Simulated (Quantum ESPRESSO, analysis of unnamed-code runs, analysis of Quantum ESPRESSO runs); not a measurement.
# Substitutional Se in Si: charge-transition level, PBE (Quantum ESPRESSO), part 4 of 6

Subject: substitutional Se in Si. Wanted: its charge-transition level, in one set-up (PBE, JTH 2.0 PBE, 32-site cell, PBE lattice, k: the single point 1/4 1/4 1/4 then 2x2x2 shifted, dielectric constants 11.7 and 11.7 (handbook)). The model is a cell of 32 host atoms with 1 Si taken out and 1 Se put in. The level is the Fermi energy at which two charge states have equal formation energy, after a correction for the images of the charge. Other potentials or another program check that the number doesn't hang on one set of files.

Quantum ESPRESSO 7.5; PBE, JTH 2.0 PBE, 32-site cell, PBE lattice, k: the single point 1/4 1/4 1/4 then 2x2x2 shifted, dielectric constants 11.7 and 11.7 (handbook).

So far: The starting structure; Relaxation, charge +2; Single point, charge +2; Relaxation, charge +1.

## 5. Single point, charge +1

This step: Quantum ESPRESSO plane-wave DFT, PBE, JTH 2.0 PBE potentials; single point of a defect supercell.

The input, pw.in:

```
&CONTROL
  calculation = 'scf'
  prefix = 'pwscf'
  outdir = './tmp'
  pseudo_dir = './pseudo'
  tprnfor = .true.
  disk_io = 'low'
/
&SYSTEM
  ibrav = 0
  nat = 32
  ntyp = 2
  ecutwfc = 36
  ecutrho = 216
  nbnd = 69
  occupations = 'smearing'
  smearing = 'fd'
  degauss = 0.00073499
  nspin = 2
  starting_magnetization(1) = 0.125
  starting_magnetization(2) = 0.0833
  tot_magnetization = 1
  tot_charge = 1
  nosym = .true.
/
&ELECTRONS
  conv_thr = 3d-08
  electron_maxstep = 100
  mixing_beta = 0.3
/
ATOMIC_SPECIES
Si    28.0850 Si.GGA_PBE-JTH.UPF
Se    78.9710 Se.GGA_PBE-JTH.UPF
CELL_PARAMETERS angstrom
  -5.4694086371    5.4694086371    5.4694086371
   5.4694086371   -5.4694086371    5.4694086371
   5.4694086371    5.4694086371   -5.4694086371
ATOMIC_POSITIONS crystal
Si    -0.0002807755   -0.0006268335    0.5001154083
Si    -0.0035029246    0.2464778482    0.2474164395
[... 1 atom line left out ...]
Si     0.0029577378    0.7495710010    0.7507153375
Si     0.2470819493   -0.0031764622    0.2475527646
Si     0.2463790573    0.2465149582   -0.0028571460
[... 1 atom line left out ...]
Si     0.2497104288    0.7526197508    0.5007728694
[... 2 atom lines left out ...]
Se     0.4995921196    0.4995979165    0.5003324632
Si     0.4995301620    0.7526415312    0.2502741176
Si     0.7497935477    0.0025177226    0.7504511477
[... 1 atom line left out ...]
Si     0.7528591549    0.4993650535    0.2505748945
[... 7 atom lines left out ...]
Si     0.2315894484    0.4994577503    0.5006173885
[... 2 atom lines left out ...]
Si     0.5000548502    0.2316903231    0.5010048669
Si     0.4996550143    0.4994723792    0.2321732345
[... 4 atom lines left out ...]
Si     0.7679323022    0.7676297492    0.7689322083
K_POINTS automatic
2 2 2 1 1 1
```

The input, pp_potential.in:

```
&INPUTPP
  prefix = 'pwscf'
  outdir = './tmp'
  filplot = 'potential.dat'
  plot_num = 11
/
&PLOT
  nfile = 1
  filepp(1) = 'potential.dat'
  iflag = 3
  output_format = 6
  fileout = 'potential.cube'
/
```

The run is started by

```sh
$ OMP_NUM_THREADS=1 mpirun -n 4 pw.x -nk 2 -in pw.in > pw.out
$ OMP_NUM_THREADS=1 mpirun -n 4 pp.x -in pp_potential.in > pp_potential.out
```

Log:

```text
[banner, memory and clock lines left out]
          URL

     file Si.GGA_PBE-JTH.UPF: wavefunction(s)  0S 0P renormalized
     file Se.GGA_PBE-JTH.UPF: wavefunction(s)  0S 4P 0P renormalized

     bravais-lattice index     =            0
     lattice parameter (alat)  =      17.9019  a.u.
     unit-cell volume          =    4416.4947 (a.u.)^3
     number of atoms/cell      =           32
     number of atomic types    =            2
     number of electrons       =       129.00 (up:  65.00, down:  64.00)
     number of Kohn-Sham states=           69
     kinetic-energy cutoff     =      36.0000  Ry
     charge density cutoff     =     216.0000  Ry
     scf convergence threshold =      3.0E-08
     mixing beta               =       0.3000
     number of iterations used =            8  plain     mixing
     Exchange-correlation= SLA PW PBX PBC
                           (   1   4   3   4   0   0   0)

     celldm(1)=  17.901930  celldm(2)=   0.000000  celldm(3)=   0.000000
     celldm(4)=   0.000000  celldm(5)=   0.000000  celldm(6)=   0.000000

     crystal axes: (cart. coord. in units of alat)
               a(1) = (  -0.577350   0.577350   0.577350 )
               a(2) = (   0.577350  -0.577350   0.577350 )
               a(3) = (   0.577350   0.577350  -0.577350 )

     reciprocal axes: (cart. coord. in units 2 pi/alat)
               b(1) = ( -0.000000  0.866025  0.866025 )
               b(2) = (  0.866025 -0.000000  0.866025 )
               b(3) = (  0.866025  0.866025  0.000000 )

     PseudoPot. # 1 for Si read from file:
     Si.GGA_PBE-JTH.UPF
     Pseudo is Projector augmented-wave + core cor, Zval =  4.0
     Generated using ATOMPAW code
     Shape of augmentation charge: BESSEL
     Using radial grid of  988 points,  4 beta functions with:
                l(1) =   0
                l(2) =   0
                l(3) =   1
                l(4) =   1
     Q(r) pseudized with 0 coefficients

     PseudoPot. # 2 for Se read from file:
     Se.GGA_PBE-JTH.UPF
     Pseudo is Projector augmented-wave + core cor, Zval =  6.0
     Generated using ATOMPAW code
     Shape of augmentation charge: BESSEL
     Using radial grid of 1059 points,  4 beta functions with:
                l(1) =   0
                l(2) =   0
                l(3) =   1
                l(4) =   1
     Q(r) pseudized with 0 coefficients

     atomic species   valence    mass     pseudopotential
     Si                4.00    28.08500     Si( 1.00)
     Se                6.00    78.97100     Se( 1.00)

     Starting magnetic structure
     atomic species   magnetization
     Si              0.125
     Se              0.083

     No symmetry found

   Cartesian axes

     site n.     atom                  positions (alat units)
         1        Si     tau(   1) = (   0.2885420   0.2889416  -0.2892658  )
         2        Si     tau(   2) = (   0.2871724  -0.0014805  -0.0025643  )
         3        Si     tau(   3) = (   0.2893099  -0.2882720   0.2879105  )
         4        Si     tau(   4) = (   0.8644831   0.0023683   0.0010470  )
         5        Si     tau(   5) = (  -0.0015621   0.2874114  -0.0021058  )
         6        Si     tau(   6) = (  -0.0015711  -0.0017280   0.2862221  )
         7        Si     tau(   7) = (   0.5794732   0.2907164  -0.0027280  )
         8        Si     tau(   8) = (   0.5794762  -0.0012335   0.2895742  )
         9        Si     tau(   9) = (  -0.2885402   0.2889669   0.2880732  )
        10        Si     tau(  10) = (   0.2908265   0.5796013  -0.0027030  )
        11        Se     tau(  11) = (   0.2888704   0.2888637   0.2880156  )
[...]
28        Si     tau(  28) = (   0.1449350  -0.1447964   0.7216387  )
        29        Si     tau(  29) = (  -0.1451324   0.7229101   0.1440161  )
        30        Si     tau(  30) = (  -0.1446556   0.4328850   0.4313484  )
        31        Si     tau(  31) = (  -0.1447620   0.1451961   0.7214957  )
        32        Si     tau(  32) = (   0.4437685   0.4441179   0.4426139  )

     number of k points=     4  Fermi-Dirac smearing, width (Ry)=  0.0007
                       cart. coord. in units 2pi/alat
        k(    1) = (   0.4330127   0.4330127   0.4330127), wk =   0.2500000
        k(    2) = (   0.0000000   0.0000000   0.4330127), wk =   0.2500000
        k(    3) = (   0.0000000   0.4330127   0.0000000), wk =   0.2500000
        k(    4) = (  -0.4330127   0.0000000   0.0000000), wk =   0.2500000

     Dense  grid:   236601 G-vectors     FFT dimensions: (  90,  90,  90)

     Smooth grid:   128951 G-vectors     FFT dimensions: (  72,  72,  72)

     Check: negative core charge=   -0.000010
     Generating pointlists ...
     new r_m :   0.1021 (alat units)  1.8284 (a.u.) for type    1
     new r_m :   0.1106 (alat units)  1.9794 (a.u.) for type    2

     Initial potential from superposition of free atoms

     starting charge     129.9826, renormalised to     129.0000

     negative rho (up, down):  1.030E-01 8.008E-02
     Starting wfcs are  256 randomized atomic wfcs
     Checking if some PAW data can be deallocated...

     Self-consistent Calculation

     iteration #  1     ecut=    36.00 Ry     beta= 0.30
     Davidson diagonalization with overlap
[...]
Davidson diagonalization with overlap
     ethr =  4.50E-10,  avg # of iterations =  3.8

     negative rho (up, down):  9.205E-02 9.167E-02

     total energy              =   -1638.26009441 Ry
     estimated scf accuracy    <       0.00000004 Ry

     total magnetization       =     1.00 Bohr mag/cell
     absolute magnetization    =     1.03 Bohr mag/cell

     iteration # 14     ecut=    36.00 Ry     beta= 0.30
     Davidson diagonalization with overlap
     ethr =  3.08E-11,  avg # of iterations =  9.5

     negative rho (up, down):  9.207E-02 9.169E-02

     total energy              =   -1638.26009451 Ry
     estimated scf accuracy    <       0.00000006 Ry

     total magnetization       =     1.00 Bohr mag/cell
     absolute magnetization    =     1.03 Bohr mag/cell

     iteration # 15     ecut=    36.00 Ry     beta= 0.30
     Davidson diagonalization with overlap
     ethr =  3.08E-11,  avg # of iterations =  4.0

     negative rho (up, down):  9.208E-02 9.170E-02

     Magnetic moment per site  (integrated on atomic sphere of radius R)
     atom   1 (R=0.102)  charge=  1.7942  magn=  0.0107
     atom   2 (R=0.102)  charge=  1.7929  magn=  0.0023
     atom   3 (R=0.102)  charge=  1.7940  magn=  0.0107
     atom   4 (R=0.102)  charge=  1.7926  magn=  0.0023
     atom   5 (R=0.102)  charge=  1.7922  magn=  0.0023
     atom   6 (R=0.102)  charge=  1.7926  magn=  0.0023
     atom   7 (R=0.102)  charge=  1.7929  magn=  0.0023
     atom   8 (R=0.102)  charge=  1.7926  magn=  0.0023
     atom   9 (R=0.102)  charge=  1.7944  magn=  0.0107
     atom  10 (R=0.102)  charge=  1.7930  magn=  0.0023
[...]
atom  28 (R=0.102)  charge=  1.7886  magn=  0.0057
     atom  29 (R=0.102)  charge=  1.7884  magn=  0.0057
     atom  30 (R=0.102)  charge=  1.7887  magn=  0.0057
     atom  31 (R=0.102)  charge=  1.7890  magn=  0.0057
     atom  32 (R=0.102)  charge=  1.7502  magn=  0.0354

     End of self-consistent calculation

 ------ SPIN UP ------------

          k = 0.4330 0.4330 0.4330 ( 16100 PWs)   bands (ev):

    -8.3673  -4.9729  -4.9720  -4.9716  -4.4701  -3.2597  -3.2584  -3.2576
    -3.0671  -3.0665  -3.0646  -3.0615  -3.0606  -3.0350  -3.0333  -3.0327
    -1.3666  -0.4640  -0.4627  -0.4598  -0.2508  -0.2486  -0.2480  -0.2370
    -0.2363  -0.2360  -0.2325  -0.2315   1.7426   1.7437   1.7469   1.9163
     2.2725   2.2729   2.2740   2.5404   2.5887   2.5896   2.5899   2.6174
     2.6179   2.6342   2.6358   2.6364   3.5377   3.5386   3.5392   3.8604
     3.8622   3.8631   3.9001   3.9014   3.9396   3.9864   3.9872   3.9890
     5.0475   5.0486   5.0495   5.3219   5.3228   5.3485   5.3500   5.3507
     6.4264   7.3454   7.3488   7.3512   7.6498

          k = 0.0000 0.0000 0.4330 ( 16132 PWs)   bands (ev):

    -8.3679  -5.3489  -4.4992  -4.4979  -4.4079  -4.0951  -3.6869  -3.6475
    -3.6456  -3.4346  -3.1267  -2.7289  -2.7279  -2.6571  -2.0804  -1.6702
[...]
6.5102   7.1069   7.6981   7.7880   7.8729

          k = 0.0000 0.4330 0.0000 ( 16132 PWs)   bands (ev):

[...]
6.5110   7.1077   7.6983   7.7869   7.8715

          k =-0.4330 0.0000 0.0000 ( 16132 PWs)   bands (ev):

[...]
6.5102   7.1073   7.6983   7.7882   7.8730

 ------ SPIN DOWN ----------

          k = 0.4330 0.4330 0.4330 ( 16100 PWs)   bands (ev):

[...]
6.5590   7.4360   7.4392   7.4416   7.6888

          k = 0.0000 0.0000 0.4330 ( 16132 PWs)   bands (ev):

[...]
6.6037   7.2057   7.7747   7.8378   7.9433

          k = 0.0000 0.4330 0.0000 ( 16132 PWs)   bands (ev):

[...]
6.6043   7.2064   7.7748   7.8369   7.9423

          k =-0.4330 0.0000 0.0000 ( 16132 PWs)   bands (ev):

[...]
-0.2440  -0.2384   0.2557   1.4515   1.4905   1.4924   1.7799   1.8323
     1.8345   1.8401   1.9625   2.4302   2.5617   2.5629   2.8007   3.1266
     3.1273   3.1409   3.4214   3.4581   3.4926   3.4937   3.5617   3.5627
     3.5890   3.5962   3.6474   3.6902   3.6906   4.3810   4.5008   4.5014
     4.7174   4.7426   4.7701   4.7721   4.7747   4.8904   5.2515   5.2525
     6.6036   7.2061   7.7748   7.8379   7.9436

     the spin up/dw Fermi energies are     6.7536    5.9797 ev

!    total energy              =   -1638.26009451 Ry
     total all-electron energy =     -1638.260095 Ry
     estimated scf accuracy    <       0.00000003 Ry
     smearing contrib. (-TS)   =      -0.00000000 Ry
     internal energy E=F+TS    =   -1638.26009451 Ry

     The total energy is F=E-TS. E is the sum of the following terms:
     one-electron contribution =      87.53401912 Ry
     hartree contribution      =      19.28845121 Ry
     xc contribution           =    -154.10064180 Ry
     ewald contribution        =    -276.60419735 Ry
     one-center paw contrib.   =   -1314.37772568 Ry

     total magnetization       =     1.00 Bohr mag/cell
     absolute magnetization    =     1.03 Bohr mag/cell

     convergence has been achieved in  15 iterations

     negative rho (up, down):  9.208E-02 9.170E-02

     Forces acting on atoms (cartesian axes, Ry/au):

     atom    1 type  1   force =     0.00006185    0.00007674   -0.00043098
     atom    2 type  1   force =    -0.00375327    0.00015630    0.00011474
     atom    3 type  1   force =    -0.00036199    0.00018763    0.00030619
     atom    4 type  1   force =    -0.00329280   -0.00026634    0.00003312
     atom    5 type  1   force =    -0.00018412   -0.00349992   -0.00028876
     atom    6 type  1   force =    -0.00013096    0.00030580   -0.00375841
     atom    7 type  1   force =    -0.00022171    0.00394818   -0.00000612
     atom    8 type  1   force =     0.00008098   -0.00023005    0.00364945
     atom    9 type  1   force =    -0.00015139    0.00057926   -0.00020416
     atom   10 type  1   force =     0.00330056    0.00002867   -0.00009805
[...]
atom   28 type  1   force =    -0.00171430    0.00037815   -0.00038716
     atom   29 type  1   force =     0.00062243   -0.00060626   -0.00197780
     atom   30 type  1   force =     0.00235331    0.00016011    0.00067798
     atom   31 type  1   force =     0.00085732   -0.00189960   -0.00048582
     atom   32 type  1   force =    -0.00145691   -0.00161912   -0.00100429

     Total force =     0.015120     Total SCF correction =     0.000301
```

This step gave:

| Quantity | Value |
| --- | --- |
| total moment | 1.0000 μB |
| integral of the absolute spin density | 1.033 μB |

(Part 4 of 6 ends here.)

[Logs are printed without paths, hosts, clocks, repeated set-up lines and the standing remarks that a program may print on its own settings, such as how far it seeks lower states.]

[Hosts, paths, dates, database ids (printed as entryN), source tags and the programs' standing remarks are cut or masked in the printed files.]

[For some hosts the program warned that the k-mesh of the response run may be too coarse for force constants and the static dielectric constant; such warnings are not shown here.]
